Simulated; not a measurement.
**Structure optimisation: palladium, simple cubic**

Computed with DFT, r2SCAN, plane waves (500 eV) with PAW, scalar-relativistic. (PAW data from PBE, frozen cores regenerated.)

k-point mesh 12×12×12, Fermi-Dirac smearing 0.05 eV, starting moments 0.50 μB. Cell and atoms relax.

Starting structure:

```yaml
crystal:
  lattice:
    - [2.51410, 0.00000, 0.00000]
    - [0.00000, 2.51410, 0.00000]
    - [0.00000, 0.00000, 2.51410]
  atoms:
    - { symbol: Pd, position: [0.00000, 0.00000, 0.00000] }
```

Problem. The pressure at the start is 15.0 GPa. By how much does the volume change?

Solution. From 15.89 to 17.34 Å³ per atom, 9.1 %. The final cell has a = 2.588 Å.

Problem. How much energy does the relaxation gain?

Solution. 61.8 meV per atom.

Problem. Which magnetic state does it end in?

Solution. non-magnetic.

Run time: the r2SCAN relaxation behind this took 60 s of wall time on one thread of Intel Xeon Platinum 8259CL (Skylake/Cascade Lake). The host was shared, so the time is rough. The program was a development build.
